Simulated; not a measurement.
## A series in volume per atom on BiSb

Results calculated with an electronic-structure code, not measured. Periodic Kohn-Sham DFT of a crystal at fixed atoms; pressure and stress are positive in compression; the energy is the free energy less that of spherical unpolarised free atoms; site moments are those in the method's own spheres, positive along +z.

Cell of the first row (space group Fm-3m, No. 225):
```
cell vectors (Å)
   0.0000     3.1425     3.1425
   3.1425     0.0000     3.1425
   3.1425     3.1425     0.0000
atoms (fractions of the cell vectors)
Bi  0.00000  0.00000  0.00000
Sb  0.50000  0.50000  0.50000
```

Settings of every row: method frozen-core PAW; functional PBE; relativity scalar; k mesh 10x10x10; filling fermi-dirac; smearing width 0.05 eV; wave cutoff 420 eV; paw set soft_2.

Atom start moment: 0 on all atoms.

Limits: no spin-orbit coupling on heavy atoms; the cell comes from a prototype or a list of computed structures and needn't be the stable phase.

| row | volume per atom (Å³) | pressure (GPa) |
| --- | --- | --- |
| 1 | 31.033 | 2.982 |
| 2 | 31.849 | 1.407 |
| 3 | 32.666 | ? |
| 4 | 33.483 | -1.148 |
| 5 | 34.299 | -2.182 |

Question: what pressure should row 3 give?

Worked fit of pressure. Take u = (V_r/V)^(2/3) − 1 with V_r = 32.666 Å³ an atom, which is twice the finite (Eulerian) strain; such expansions in the strain, on which the Birch-Murnaghan equation of state is built, carry the rest volume and the bulk modulus. The shown rows have u = 0.03478, 0.01703, -0.01633, -0.032. Least squares give pressure = 0.0391 + 76.642 × u + 227.9 × u² GPa; a straight line predicts inner rows, each left out in turn, worse (root mean square 0.15 against 0.0089 GPa). The rows lie off it by 0.002, -0.003, 0.004, -0.002. The pressure vanishes at u = -0.0005, or V = 32.69 Å³ an atom, and there the bulk modulus at fixed shape and fractions is B = −V dP/dV = (2/3)(1 + u) dP/du = 50.9 GPa. The withheld row has u = 0, so the fit gives 0.0391 + 76.642 × (0) + 227.9 × (0)² = 0.039 GPa.

The calculation gave 0.04 GPa. The fit lies 0.001 GPa (2.5 % of the value, 0.019 % of the column's range) below it, one unit of the last digit.

Time and hardware: 5 timed runs behind this (inputs of 2 atoms) needed 4.6 to 13 s of wall time each (median 4.7 s), on one thread (processor not recorded). The program was a development build.
